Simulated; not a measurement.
# Ga4BiN3 (ordering on zincblende): the band gap by level of theory

All numbers come from a plane-wave code. These are computed values for a non-magnetic cell that may be hypothetical; none is a measurement.

Structure: Ga4BiN3 as one 8-atom ordering (Pmm2) on the zincblende lattice (it has left that coordination), at its r2SCAN minimum. The symmetry is Pmm2 (No. 25, orthorhombic); conventional cell a = 3.222 Å, b = 7.719 Å, c = 4.850 Å, 15.08 Å³ an atom. Around N lie 4 Ga at 1.93–2.35 Å; around Ga lie 3 N at 1.93–1.97 Å and 1 Bi at 2.75 Å; around N lie 4 Ga at 1.97–1.98 Å; around Ga lie 4 N at 1.98–1.99 Å; around Bi lie 6 Ga at 2.75–2.99 Å and 2 Bi at 3.22 Å; around Ga lie 2 N at 2.35 Å and 4 Bi at 2.83–2.99 Å.

```
N Ga Bi
1.0
     3.22203    0.00000    0.00000
     0.00000    7.71876    0.00000
     0.00000    0.00000    4.84992
N Ga Bi
3 4 1
Direct
  0.00000 0.19713 0.01412
  0.50000 0.00000 0.51441
  0.00000 0.80287 0.01412
  0.50000 0.18374 0.79513
  0.00000 0.00000 0.27793
  0.50000 0.81626 0.79513
  0.00000 0.50000 0.05483
  0.50000 0.50000 0.53432
```

Relaxed lattice by functional, symmetry kept:
```tsv
functional	k mesh	a (Å)	b (Å)	c (Å)	volume (Å³/atom)
PBE	8×4×6	3.256	7.824	4.911	15.64
r2SCAN	8×4×6	3.222	7.719	4.850	15.08
```

On this one geometry the levels give:
```
  level  k mesh             gap (eV)  kind  edges  least direct gap (eV)
    PBE   8×4×6  none (overlap 3.03)     –      –                      –
PBE+SOC   8×4×6  none (overlap 2.96)     –      –                      –
 r2SCAN   8×4×6  none (overlap 3.23)     –      –                      –
```
All runs use a smearing of 0.02 eV.
Wave cutoffs: 420 eV, 500 eV (r2SCAN).
Points off the special ones are mesh points or PBE's searched band edges, reused at the other levels.

r2SCAN gives no gap: the lowest nominally empty band dips 3.23 eV below the top of the last filled one (its bottom at U–R (0.20 of the way from U), the top at R–T (0.90 of the way from R)), so the cell is a metal or semimetal at this level. With PBE+SOC the bands overlap by 2.96 eV (counted from 1, band 82 peaks at R–T (0.90 of the way from R) and band 83 bottoms out at U–R (0.20 of the way from U)): no gap.

No level opens a gap, but no hybrid is among them, and semilocal functionals can close a real gap.

Only the levels marked +SOC include spin-orbit coupling.

Time and hardware: 5 timed runs behind this (inputs of 8 atoms) needed 17 s to 3.8 min of wall time each (median 37 s), on 2 threads of AMD EPYC 7R13 (Zen 3), plus one NVIDIA H100 GPU for one of the runs. Among them: PBE band structure, 28 s on 2 threads; r2SCAN single point, 37 s on 2 threads; r2SCAN relaxation, 2.7 min on 2 threads; PBE relaxation, 3.8 min on 2 threads. Launch command of the longest: `dft run input.yaml --threads 2 --pin off --max-ram 29491MiB --backend cpu --events-out ev --progress --plain --runs-dir out`. This isn't a like-for-like benchmark. The hosts were shared, so the times are rough. The program was a development build.
